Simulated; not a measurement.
Input

```yaml
crystal:
  lattice:
    - [0.0, 2.917479704, 2.917479704]
    - [2.917479704, 0.0, 2.917479704]
    - [2.917479704, 2.917479704, 0.0]
  atoms:
    - { symbol: Pd, position: [0.125, 0.125, 0.125], spin: 0.467 }
    - { symbol: Pd, position: [0.875, 0.875, 0.875], spin: 0.467 }
hamiltonian:
  xc: pbesol
  pseudopotentials:
    kind: paw
    paw:
      Pd: "pseudopotentials/Pd.paw"
basis:
  ecutwfc: 420
  fft_grid_basis: typed
kpoints:
  mp_grid: { grid: [11, 11, 11], shift: [0, 0, 0] }
magnetization:
  spin_polarized: true
scf:
  occupations: { method: fermi_dirac, width: 0.05 }
  lower_state_search: "off"
output:
  stress: true
  write_density: true
  write_potential: true
  elf: true
  volumetric_format: npy
```

Terminal output

```
Warning: the record states the generating functional pbe (its physics header spells it `PBE`), which answers neither for hamiltonian.xc's functional nor for the pbesol family's — results may be inconsistent (PPs are generated against a specific XC)
Engine: dft, aarch64-unknown-linux-gnu
Pseudopotentials: kind: paw
Pseudopotential: Pd, paw, valence charge 18, recommended cutoff 420 eV (normal) 
Functional definition: PBEsol
  exchange = pbesol_x
  correlation = pbesol_c
Crystal: 2 atoms, lattice volume = 49.665 Å³
Basis set: ecut = 420 eV, 941 PW (Γ)
Bands: 23, of which v1, the nominal top of the filled ones, is band 18 counted from 1 (17 counted from 0)
Symmetry: 48 space group operations
Space group: Fd-3m (ITA 227), of the structure as read, at distance tolerance 3.7e-5 Å
Magnetic group: BNS 227.128 (UNI 1630), of the structure as read, at distance tolerance 3.7e-5 Å
k-points: 56 of 1331
Non-local potential: Pd, projectors of the file, l = 0: 2, l = 1: 2, l = 2: 2, l = 3: 1
PAW form: soft (Blöchl's): semilocal exchange-correlation on the pseudo side does not see the compensation charge
PAW frozen core: Pd, regenerated for the run's functional, and the local potential with it (the file was generated under x = pbe(κ = 0.804, μ = 0.2195149727645171), c = pbe(β = 0.06672455060314922))
PAW one-centre angular grid: Pd, 590 points (default); XC on 64 Gauss nodes
Initial density: superposition of atomic densities (chi_scale 0.1, normalization cell)
Starting moments: Σ|m| = 0.934 μB on 2 of 2 sites
Initial wavefunctions: pseudopotential atomic-orbital guess
Functional: x = pbesol(κ = 0.804, μ = 0.12345679012345678), c = pbesol(β = 0.046)
SCF iter   1: F=—  HF=-13813.087134 eV  |F-HF|=—  |Δ(HF+E_count)|=         —  Δρ=7.04e-2 (↑7.04e-2 ↓6.91e-2)  dr2=1.19e1  dr2_m=5.89e-3  M=0.919 μB ∫|m|=0.925 μB  β_m=1.00  ethr=3.10e-3  ⟨swp⟩=5.8  Hψ=10742  notcnv=0
SCF iter   2: F=—  HF=-13811.122808 eV  |F-HF|=—  |Δ(HF+E_count)|=    1.96e0  Δρ=3.51e-2 (↑2.85e-2 ↓3.51e-2)  dr2=2.63e0  dr2_m=6.62e-3  M=1.029 μB ∫|m|=1.051 μB  β_m=1.00  ethr=3.10e-3  ⟨swp⟩=2.5  Hψ=5382  notcnv=0
SCF iter   3: F=—  HF=-13810.575864 eV  |F-HF|=—  |Δ(HF+E_count)|=   5.47e-1  Δρ=1.09e-2 (↑1.09e-2 ↓1.09e-2)  dr2=1.31e-1  dr2_m=3.55e-4  M=0.989 μB ∫|m|=1.015 μB  β_m=0.30  ethr=3.10e-3  ⟨swp⟩=2.2  Hψ=4575  notcnv=0
SCF iter   4: F=—  HF=-13810.562693 eV  |F-HF|=—  |Δ(HF+E_count)|=   1.32e-2  Δρ=2.33e-3 (↑2.05e-3 ↓2.33e-3)  dr2=3.79e-3  dr2_m=7.41e-4  M=0.957 μB ∫|m|=0.987 μB  β_m=0.30  ethr=3.63e-4  ⟨swp⟩=2.0  Hψ=5596  notcnv=0  defer=4
SCF iter   5: F=—  HF=-13810.561511 eV  |F-HF|=—  |Δ(HF+E_count)|=   1.18e-3  Δρ=1.21e-3 (↑9.87e-4 ↓1.21e-3)  dr2=4.45e-4  dr2_m=3.10e-4  M=0.960 μB ∫|m|=0.990 μB  β_m=1.00  ethr=1.05e-5  ⟨swp⟩=2.1  Hψ=4246  notcnv=0  defer=4
SCF iter   6: F=—  HF=-13810.562858 eV  |F-HF|=—  |Δ(HF+E_count)|=   1.35e-3  Δρ=1.74e-4 (↑1.24e-4 ↓1.74e-4)  dr2=5.30e-6  dr2_m=7.76e-6  M=0.954 μB ∫|m|=0.985 μB  β_m=0.30  ethr=1.23e-6  ⟨swp⟩=2.1  Hψ=4100  notcnv=0  defer=4
SCF iter   7: F=—  HF=-13810.562901 eV  |F-HF|=—  |Δ(HF+E_count)|=   4.24e-5  Δρ=1.10e-4 (↑9.82e-5 ↓1.10e-4)  dr2=5.74e-7  dr2_m=4.39e-6  M=0.954 μB ∫|m|=0.985 μB  β_m=0.30  ethr=1.47e-8  ⟨swp⟩=2.0  Hψ=4590  notcnv=0  defer=4
Mixer restart at iter 7: flushing history
spin-set hold released at iteration 7 (site moments contracting): the magnetisation degrees of freedom join the quasi-Newton model from the next iteration; the mixer history was flushed
SCF iter   8: F=—  HF=-13810.562919 eV  |F-HF|=—  |Δ(HF+E_count)|=   1.87e-5  Δρ=8.47e-5 (↑7.36e-5 ↓8.47e-5)  dr2=2.83e-7  dr2_m=2.57e-6  M=0.954 μB ∫|m|=0.985 μB  β_m=0.65  ethr=2.78e-10  ⟨swp⟩=8.7  Hψ=16631  notcnv=0
iter 9 did not close the SCF: its close was put off for a magnetic moment that had not settled (scf_convergence_deferred on its scf_iter line)
SCF iter   9: F=-13810.562938 eV  HF=-13810.562938 eV  |F-HF|=1.57e-8  |Δ(HF+E_count)|=   1.90e-5  Δρ=1.81e-5 (↑6.27e-6 ↓1.81e-5)  dr2=5.03e-8  dr2_m=6.51e-8  M=0.954 μB ∫|m|=0.985 μB  β_m=0.82  ethr=2.78e-10  ⟨swp⟩=5.2  Hψ=15166  notcnv=0
SCF iter  10: F=—  HF=-13810.562938 eV  |F-HF|=—  |Δ(HF+E_count)|=   6.89e-8  Δρ=1.16e-5 (↑1.16e-5 ↓9.93e-6)  dr2=2.32e-7  dr2_m=4.15e-9  M=0.954 μB ∫|m|=0.985 μB  β_m=0.66  ethr=1.40e-10  ⟨swp⟩=2.0  Hψ=4638  notcnv=0
iter 11 did not close the SCF: its close was put off for a magnetic moment that had not settled (scf_convergence_deferred on its scf_iter line)
SCF iter  11: F=-13810.562938 eV  HF=-13810.562938 eV  |F-HF|=1.63e-8  |Δ(HF+E_count)|=   4.73e-8  Δρ=7.04e-6 (↑1.99e-6 ↓7.04e-6)  dr2=2.18e-8  dr2_m=7.23e-9  M=0.954 μB ∫|m|=0.985 μB  β_m=0.67  ethr=1.40e-10  ⟨swp⟩=5.0  Hψ=14706  notcnv=0
SCF iter  12: F=-13810.562938 eV  HF=-13810.562938 eV  |F-HF|=9.20e-10  |Δ(HF+E_count)|=   1.68e-9  Δρ=1.83e-6 (↑4.98e-7 ↓1.83e-6)  dr2=1.27e-9  dr2_m=5.47e-10  M=0.954 μB ∫|m|=0.985 μB  ethr=6.07e-11  ⟨swp⟩=4.5  Hψ=13202  notcnv=0
SCF 1 converged in 12 iterations: F = -13810.562938 eV  dr2 = 1.27e-9
SCF converged after 12 iterations
Magnetization: 0.9539 μB (18.4769 up, 17.5231 down)
Absolute magnetization: 0.9849 μB (∫|ρ↑−ρ↓|, with the PAW one-centre terms)
Spin contamination: 0.0045 ħ² per cell (⟨S²⟩ above its minimum at these occupations)
Per-site moments (μB) at R_I (Å): [(0.46276323049695667, 1.0422272597094204), (0.46276323049695656, 1.0422272597094204)]
Free energy (F): -13810.562938 eV
Harris-Foulkes:  -13810.562938 eV  (|F-HF|=9.20e-10)
Internal energy: -13810.524957 eV  (E = F + TS)
E sigma→0 (E₀):  -13810.543948 eV
Entropy (-TS):   -0.037981 eV (-18.991 meV/atom)
Fermi energy:    9.593505 eV
--- Per-component energies (eV) ---
  E_band       = -629.389129
  E_kinetic    = 1025.320950
  E_local      = -5518.440868  (includes V_loc(G=0)·N_el)
  E_nonlocal   = 440.769103
  E_hartree    = 2250.799862
  E_xc         = -331.013751
  E_vxc        = -416.462808  (∫ρ·V_xc dr)
  E_paw        = -7371.418975  (= ΣΔE_a)
  E_vpaw       = -662.172268  (= ΣTr[D̂ρ^β])
  E_aug_tail   = 0.000382  (compensation charges beyond the density's cutoff)
  E_ewald      = -4307.146707
  E_core_change = 0.605048  (= ΣΔE_core)
  E_smearing   = -0.037981  (= −TS)
  E_closure    = 0.000000  (closes the sum)
  Σ components = -13810.562938   (vs F -13810.562938, Δ=0.00e0)
--- Stress (GPa, compression-positive) ---
       -5.196180      -0.000000       0.000000
        0.000000      -5.196180       0.000000
       -0.000000       0.000000      -5.196180
  P = ⅓ Tr σ = -5.1962 GPa (-51.962 kbar)
--- Band table (eV; the first three rows and the last of 112) ---
  k-point 0 ↑: bands = ["-74.4650", "-74.3546", "-40.3120", "-40.3120", "-40.3120", "-40.0370", "-40.0370", "-40.0370", "5.0600", "6.1911", "6.1911", "6.2782", "6.2782", "6.2782", "8.0949", "8.0949", "8.0949", "9.2109", "9.2109", "20.8824", "20.8824", "20.8824", "21.3484"]
  k-point 1 ↑: bands = ["-74.4634", "-74.3563", "-40.3142", "-40.3142", "-40.3108", "-40.0384", "-40.0347", "-40.0347", "5.1756", "6.0951", "6.0951", "6.2805", "6.4041", "6.4041", "8.0574", "8.0841", "8.0841", "9.2116", "9.2116", "18.7965", "20.1534", "20.1534", "20.9885"]
  k-point 2 ↑: bands = ["-74.4586", "-74.3610", "-40.3200", "-40.3200", "-40.3075", "-40.0422", "-40.0290", "-40.0290", "5.4942", "6.0225", "6.0225", "6.2989", "6.5431", "6.5431", "7.9807", "8.0785", "8.0785", "9.2055", "9.2055", "16.5522", "19.3290", "19.3290", "20.6068"]
  k-point 55 ↓: bands = ["-74.0415", "-74.0311", "-39.9875", "-39.9817", "-39.8134", "-39.7765", "-39.6061", "-39.6007", "6.0055", "6.0709", "6.8238", "6.9731", "7.4016", "7.6750", "7.7998", "8.0086", "9.7604", "9.8085", "11.4917", "11.9817", "12.7650", "13.8489", "21.2140"]
```

Time and hardware: the PBEsol equation of state behind this (2 atoms in its input) took 6.3 s (wall time) on 2 threads of Arm Neoverse V1. The host was shared, so the time is rough. The program was a development build.
